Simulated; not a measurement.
**Notes on Be**

```yaml
crystal:
  lattice:
    - [-1.33756, 1.34316, 1.10491]
    - [1.34501, -1.35299, 1.12585]
    - [1.31864, 1.33407, -1.11682]
  atoms:
    - { symbol: Be, position: [0.03395, 0.97195, 0.03287] }
```

Method: a composed functional ({exchange: {rpbe: 0.76, b88: 0.24}, correlation: lyp}), no spin polarisation; PAW, plane waves to 420 eV, 10×10×9 (shifted by 0, 0.5, 0.5 steps) mesh, gaussian occupations (width 0.0227 eV), atoms fixed.

**At the Fermi level.** It is a metal, with about 0.12 states/eV a cell as the mean within 0.25 eV of the Fermi level.
**Stress.** The pressure is 4.3 GPa (compression positive), so with the atoms held at these fractions the cell would first expand. The principal stresses -2.6, 3.1, 12.3 GPa differ, so its shape would change too.

Origin: a cell with some sites substituted, so it need not be a known compound. Caveats: the k mesh is coarse if the cell is a metal; forces of this functional can be a tenth off on these datasets.

The run behind this took 25 s of wall time on one thread (processor not recorded). The program was a development build.
